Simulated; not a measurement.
All numbers below come from DFT PBE, scalar-relativistic, plane waves, PAW. Cutoff 420 eV, Γ-centred meshes of about 0.25 Å⁻¹ or finer for metals and 0.3 Å⁻¹ for insulators (2π included), Gaussian smearing. No spin polarisation.

These are static total energies at zero pressure.

Two forms of La6N were relaxed alike.

A.

Space group P-31m (No. 162). a = 6.622 Å, b = 6.622 Å, c = 6.149 Å, α = 90.00°, β = 90.00°, γ = 120.00°
| atom | site | symmetry | x | y | z |
| --- | --- | --- | --- | --- | --- |
| La | 6k | ..m | 0.3159 | 0.0000 | 0.2315 |
| N | 1a | -3.m | 0.0000 | 0.0000 | 0.0000 |

B.

Space group R-3:H (No. 148). a = 6.596 Å, b = 6.596 Å, c = 18.598 Å, α = 90.00°, β = 90.00°, γ = 120.00°
```json
{"atom": "La", "site": "18f", "symmetry": "1", "x": "0.9999", "y": "0.6831", "z": "0.0768"}
{"atom": "N", "site": "3a", "symmetry": "-3.", "x": "0.0000", "y": "0.0000", "z": "0.0000"}
```

Problem. Which form is favoured at zero pressure, and by what margin per atom?

Solution. They are level within the accuracy (4 meV/atom apart, with B the lower in these runs). A has space group P-31m (No. 162), 33.4 Å³/atom and no gap on its mesh; B has space group R-3 (No. 148), 33.4 Å³/atom and no gap. In A, La has 1 N at 2.53 Å and 12 La at 3.53–4.11 Å; N is surrounded by 6 La at 2.53 Å. In B, La has 1 N at 2.53 Å and 12 La at 3.54–4.03 Å; N is surrounded by 6 La at 2.53 Å. Both come from trial cells of a structure search, whose lowest cell (P-3m1, 32.3 Å³/atom) lies 28 meV/atom below the lower of the two.

The k mesh leaves some 4 meV/atom of noise in the energy of each metallic cell. A magnetic state wasn't ruled out in cells without spin, among them P-31m, R-3. Cells relaxed within their symmetry can be saddle points. Some structure types and database cells were kept out of the candidates from the start, so a known form may be missing.

Run times: 3 of the runs behind this (PBE cell relaxation; inputs of 7 atoms) took 5.3 to 6.7 min of wall time each, on one thread of Intel Xeon at 2.5 GHz (Skylake/Cascade Lake). Launch command: `dft run input.yaml --threads 1 --pin off --max-ram 2560MiB --backend cpu --events-out ev --progress --plain --runs-dir out`. The hosts were shared, so the times are rough. The program was a development build.
